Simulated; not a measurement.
An input:

```yaml
crystal:
  lattice:
    - [0.0, 2.8417659295, 2.8417659295]
    - [2.8417659295, 0.0, 2.8417659295]
    - [2.8417659295, 2.8417659295, 0.0]
  atoms:
    - { symbol: Zn, position: [0.125, 0.125, 0.125] }
    - { symbol: Zn, position: [0.875, 0.875, 0.875] }
hamiltonian:
  xc: revpbe
  pseudopotentials:
    kind: paw
    paw:
      Zn: "pseudopotentials/Zn.paw"
basis:
  ecutwfc: 420
  fft_grid_basis: typed
kpoints:
  mp_grid: { grid: [10, 10, 10], shift: [0, 0, 0] }
magnetization:
  spin_polarized: false
scf:
  occupations: { method: fermi_dirac, width: 0.1 }
  lower_state_search: "off"
output:
  stress: true
```

Terminal output

```
Engine: dft, aarch64-unknown-linux-gnu
Pseudopotentials: kind: paw
Pseudopotential: Zn, paw, valence charge 12, recommended cutoff 420 eV (normal) 
Functional definition: revPBE
  parameter kappa = 1.245
  parameter beta = 0.06672455060314922
  exchange = pbe_x(kappa = kappa, mu = beta*pi^2/3)
  correlation = pbe_c(beta = beta)
Crystal: 2 atoms, lattice volume = 45.898 Å³
Basis set: ecut = 420 eV, 893 PW (Γ)
Bands: 16, of which v1, the nominal top of the filled ones, is band 12 counted from 1 (11 counted from 0)
Symmetry: 48 space group operations
Space group: Fd-3m (ITA 227), of the structure as read, at distance tolerance 3.6e-5 Å
k-points: 47 of 1000
Non-local potential: Zn, projectors of the file, l = 0: 2, l = 1: 2, l = 2: 3, l = 3: 1
PAW form: soft (Blöchl's): semilocal exchange-correlation on the pseudo side does not see the compensation charge
PAW frozen core: Zn, regenerated for the run's functional, and the local potential with it (the file was generated under x = pbe(κ = 0.804, μ = 0.2195149727645171), c = pbe(β = 0.06672455060314922))
PAW one-centre angular grid: Zn, 590 points (default); XC on 64 Gauss nodes
Initial density: superposition of atomic densities (neutral atoms: chi_scale 0, normalization atom), corrected by the library's trained network
Initial wavefunctions: pseudopotential atomic-orbital guess
Functional: x = revpbe(κ = 1.245, μ = 0.2195149727645171), c = pbe(β = 0.06672455060314922)
SCF iter   1: F=—  HF=-6644.870605 eV  |F-HF|=—  |Δ(HF+E_count)|=         —  Δρ=5.30e-3  dr2=6.56e-3  ethr=1.77e-3  ⟨swp⟩=5.6  Hψ=3690  notcnv=0
SCF iter   2: F=—  HF=-6644.882005 eV  |F-HF|=—  |Δ(HF+E_count)|=   1.14e-2  Δρ=1.06e-2  dr2=2.84e-2  ethr=2.73e-5  ⟨swp⟩=2.0  Hψ=1876  notcnv=0  defer=4
SCF iter   3: F=—  HF=-6644.868358 eV  |F-HF|=—  |Δ(HF+E_count)|=   1.36e-2  Δρ=9.02e-4  dr2=2.07e-4  ethr=2.73e-5  ⟨swp⟩=2.0  Hψ=1496  notcnv=0  defer=4
SCF iter   4: F=—  HF=-6644.868349 eV  |F-HF|=—  |Δ(HF+E_count)|=   8.93e-6  Δρ=5.93e-4  dr2=9.17e-5  ethr=8.64e-7  ⟨swp⟩=1.0  Hψ=1055  notcnv=0  defer=1
SCF iter   5: F=—  HF=-6644.868332 eV  |F-HF|=—  |Δ(HF+E_count)|=   1.71e-5  Δρ=2.50e-4  dr2=1.51e-5  ethr=3.82e-7  ⟨swp⟩=2.0  Hψ=1305  notcnv=0  defer=2
SCF iter   6: F=—  HF=-6644.868328 eV  |F-HF|=—  |Δ(HF+E_count)|=   4.14e-6  Δρ=6.92e-5  dr2=1.16e-6  ethr=6.29e-8  ⟨swp⟩=2.8  Hψ=1270  notcnv=0  defer=2
SCF iter   7: F=-6644.868328 eV  HF=-6644.868328 eV  |F-HF|=1.43e-8  |Δ(HF+E_count)|=   3.19e-7  Δρ=9.00e-6  dr2=1.84e-8  ethr=4.17e-10  ⟨swp⟩=3.3  Hψ=3241  notcnv=0
SCF 1 converged in 7 iterations: F = -6644.868328 eV  dr2 = 1.84e-8
SCF converged after 7 iterations
Free energy (F): -6644.868328 eV
Harris-Foulkes:  -6644.868328 eV  (|F-HF|=1.43e-8)
Internal energy: -6644.837108 eV  (E = F + TS)
E sigma→0 (E₀):  -6644.852718 eV
Entropy (-TS):   -0.031219 eV (-15.610 meV/atom)
Fermi energy:    5.919069 eV
--- Per-component energies (eV) ---
  E_band       = -16.075320
  E_kinetic    = 260.293139
  E_local      = -3845.726623  (includes V_loc(G=0)·N_el)
  E_nonlocal   = 1220.081574
  E_hartree    = 1615.812232
  E_xc         = -274.489237
  E_vxc        = -102.201518  (∫ρ·V_xc dr)
  E_paw        = -3655.403461  (= ΣΔE_a)
  E_vpaw       = -780.136448  (= ΣTr[D̂ρ^β])
  E_aug_tail   = -0.000731  (compensation charges beyond the density's cutoff)
  E_ewald      = -1965.290193
  E_core_change = -0.113808  (= ΣΔE_core)
  E_smearing   = -0.031219  (= −TS)
  E_closure    = 0.000000  (closes the sum)
  Σ components = -6644.868328   (vs F -6644.868328, Δ=0.00e0)
--- Stress (GPa, compression-positive) ---
        3.679988      -0.000000       0.000000
        0.000000       3.679988       0.000000
       -0.000000       0.000000       3.679988
  P = ⅓ Tr σ = 3.6800 GPa (36.800 kbar)
```

Timing: the revPBE equation of state behind this (2 atoms in its input) took 1.2 s (wall time) on 2 threads of Arm Neoverse V1. The host was shared, so the time is rough. The program was a development build.
